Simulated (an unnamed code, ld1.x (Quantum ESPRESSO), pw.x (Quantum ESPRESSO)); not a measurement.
## From atom to crystal: TM potential for nitrogen (N)

```json
{"Element": "N", "Generator": "ld1.x (Quantum ESPRESSO) 7.5", "Type": "norm-conserving Troullier–Martins (Kleinman–Bylander form)", "Functional": "PBE", "Relativity": "scalar-relativistic", "Frozen core": "[He]", "Valence charge": "5", "Reference configuration": "2s2 2p3", "Partial waves": "2p (bound): rc 2.25 bohr; 3d channel at 0.15 Ry: rc 2.45 bohr; 2s (bound): rc 1.05 bohr", "Local potential": "the s channel", "Core correction": "a·sin(br)/r model core inside 1.02 bohr"}
```

Atomic tests: cutoffs needed: 50 Ry and 120 Ry (the cutoffs (Ry, on a coarse ladder) from which the occupation-weighted sum of valence levels, in a spherical-Bessel basis at the reference potential, stays within 10 and 1 mRy of its value at 400 Ry); ghost test: no extra level below or beside the all-electron valence levels (p, d, s, f tested) (spherical-Bessel basis up to 400 Ry, 20 bohr box); configuration tests: 1 of 7 tests not solved or not reliable.

Crystal test: bcc N in pw.x 7.5, no spin, 18³ k-points, Fermi–Dirac smearing 0.01 Ry, cutoffs 145/580 Ry. The reference is all-electron LAPW (unnamed code) with the same functional, mesh and smearing; V0 and B0 come from Birch–Murnaghan fits to the pressures at five volumes. Errors are pseudo minus all-electron; Δ is the rms difference of the E(V) curves that follow from these fits, minima aligned, over ±6 % about the mean V0. Mesh and smearing are coarse, so the numbers serve the comparison and aren't converged zero-temperature values; the lattice is a test structure that the element need not adopt. Spin polarisation is left out.

All-electron: a0 = 2.438 Å (V0 = 7.24 Å³/atom), B0 = 184.8 GPa.

How far does the potential miss the all-electron equation of state?

mean pressure error (GPa): +2.99; a0 (Å): 2.451; a0 error (%): +0.54; B0 error (%): -3.2; Δ (meV/atom): 4.7. The largest radius (2.45 bohr) exceeds half the bond length (2.00 bohr), so the spheres overlap, which is one possible source of error among others. This is a poor potential for the solid. Atomic configuration tests: 1 of 7 tests not solved or not reliable.

```json
{"V (Å³/atom)": "6.885", "P all-electron (GPa)": "10.40", "P pseudo (GPa)": "13.69"}
{"V (Å³/atom)": "7.066", "P all-electron (GPa)": "4.82", "P pseudo (GPa)": "7.96"}
{"V (Å³/atom)": "7.247", "P all-electron (GPa)": "-0.09", "P pseudo (GPa)": "2.90"}
{"V (Å³/atom)": "7.428", "P all-electron (GPa)": "-4.43", "P pseudo (GPa)": "-1.58"}
{"V (Å³/atom)": "7.609", "P all-electron (GPa)": "-8.24", "P pseudo (GPa)": "-5.54"}
```

At the middle volume, how do free energy and pressure move when the wave cutoff is lowered (ecutrho kept at four times it)?

```
cutoff (Ry)  shift of F (meV/atom)  shift of P (GPa)
         65                  +76.2             -0.04
         87                  +51.4             -2.30
        116                   +8.8             -1.27
```

The run at the middle volume (195 k-points, 5 iterations) took about 16 s on one core of a shared host (Neoverse-V1, 32 threads, 247 GiB, load 24).
